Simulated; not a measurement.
A trial cell of Ge7As, before relaxation:

```
CELL_PARAMETERS angstrom
5.90969 0.00000 0.00000
0.00000 5.90969 0.00000
0.00000 0.00000 5.90969
ATOMIC_POSITIONS crystal
Ge 0.25262 0.25262 0.25262
Ge 0.00000 0.50000 0.50000
Ge 0.50000 0.50000 0.00000
Ge 0.50000 0.00000 0.50000
Ge 0.74738 0.25262 0.74738
Ge 0.74738 0.74738 0.25262
Ge 0.25262 0.74738 0.74738
As 0.00000 0.00000 0.00000
```

Theory: DFT PBE, scalar-relativistic, plane waves, PAW. Cutoff 420 eV, Gaussian smearing, Γ-centred meshes. Cell and atoms relax first on a coarse mesh, the cell is then made exact in the group found at 0.06 to 0.08 Å, and last on a converged mesh; the steps can't lower the symmetry of their start. No spin polarisation.

A guess keeps its type if space group and coordination stay and the shape of the cell changes little (axis ratios within about 15 %, angles within 6°); the volume may change.

Question: Will the relaxed cell still be of the starting type?

Answer: It keeps its type. The symmetry stays P-43m (No. 215). The volume per atom shrinks by 4.3 %, from 25.8 to 24.7 Å³. The shortest distance goes from 2.55 Å (Ge–Ge) to 2.51 Å (Ge–Ge). Counting neighbours within 15 % of an atom's shortest distance, the start has As 4, Ge 4 and the end As 4, Ge 4.

The last run used a 6×6×6 mesh for its 8-atom cell and Gaussian smearing of 0.10 eV. The cell is a metal run without spin; a magnetic state may lie lower. Symmetry constrained the relaxation, so the result can be a saddle point. Another cell of the same search, in P-3m1, lies 54 meV/atom lower, so this cell isn't the stable form at this level.

Timing: 3 of the runs behind this (PBE cell relaxation; inputs of 8 to 16 atoms) needed 22 s to 22 min of wall time each, on one thread of Intel Xeon at 2.5 GHz (Skylake/Cascade Lake). Launch command: `dft run input.yaml --threads 1 --pin off --max-ram 2560MiB --backend cpu --events-out ev --progress --plain --runs-dir out`. The hosts were shared, and the program was a development build.
